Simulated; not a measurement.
This guess for Si7Mo is about to be relaxed.

```
CELL_PARAMETERS angstrom
7.36309 0.00000 0.00000
0.00000 3.74253 2.75173
0.00000 -3.74253 2.75173
ATOMIC_POSITIONS crystal
Si 0.32286 0.19933 0.96046
Si 0.67714 0.96046 0.19933
Si 0.32286 0.96046 0.19933
Si 0.67714 0.19933 0.96046
Si 0.50000 0.77572 0.77572
Si 0.50000 0.28570 0.51665
Si 0.50000 0.51665 0.28570
Mo 0.00000 0.91770 0.91770
```

Level of theory: DFT PBE, scalar-relativistic, plane waves, PAW. Cutoff 420 eV, Gaussian smearing, Γ-centred meshes. Cell and atoms relax first on a coarse mesh, the cell is then made exact in the group found at 0.06 to 0.08 Å, and last on a converged mesh; the steps can't lower the symmetry of their start. No spin polarisation.

A guess keeps its type if space group and coordination stay and the shape of the cell changes little (axis ratios within about 15 %, angles within 6°); the volume may change.

Task: Will the relaxed cell still be of the starting type?

Result: It doesn't keep its type. The symmetry stays Amm2 (No. 38). The volume per atom shrinks by 16.2 %, from 19.0 to 15.9 Å³. The shortest distance goes from 1.73 Å (Si–Si) to 2.36 Å (Si–Si). Counting neighbours within 15 % of an atom's shortest distance, the start has Mo 4, Si 1/6 and the end Mo 8, Si 4/7. In detail, at the end Si on a site of symmetry 1 is surrounded by 5 Si at 2.46–2.60 Å, 2 Mo at 2.57–2.62 Å and 2 Si at 3.06–3.07 Å; around Si on a site of symmetry mm2 lie 4 Si at 2.59–2.70 Å, 10 Si at 2.98–3.07 Å and 2 Mo at 3.26 Å; around Mo lie 8 Si at 2.57–2.62 Å and 2 Si at 3.26 Å; 1 more site not described.

```
Si Mo
1.0
     6.52340    0.00000    0.00000
     0.00000    3.76447    2.58615
     0.00000   -3.76447    2.58615
Si Mo
7 1
Cartesian
  1.2284 -2.0017 3.1565
  5.2950 2.0017 3.1565
  1.2284 2.0017 3.1565
  5.2950 -2.0017 3.1565
  3.2617 0.0000 4.2724
  3.2617 -1.1777 1.8395
  3.2617 1.1777 1.8395
  0.0000 0.0000 4.3290
```

The zero of energy is the elements' standard structures at the same level; no fitted shifts are applied.

Task: At what energy does it end?

Result: +0.33 eV/atom. It can't be a ground state, since the elements alone are lower.

The last run used a 6×8×8 mesh (in the run's order of axes) for its 8-atom cell and Gaussian smearing of 0.10 eV. A structure relaxed within its symmetry needn't be a true minimum. Another cell of the same search, in P4/mmm, lies 146 meV/atom lower, so this cell isn't the stable form at this level.

In counts of neighbours, a slash parts the counts of unlike sites.

Wall-clock times with 8 atoms in the input, where recorded: PBE single point, 20 s; PBE cell relaxation (3 runs), 61 s to 3.1 min each. They ran on one thread of Intel Xeon Platinum 8488C (Sapphire Rapids). Launch command: `dft run input.yaml --threads 1 --pin off --max-ram 2560MiB --backend cpu --events-out ev --progress --plain --runs-dir out`. This isn't a like-for-like benchmark. The hosts were shared, and the program was a development build.
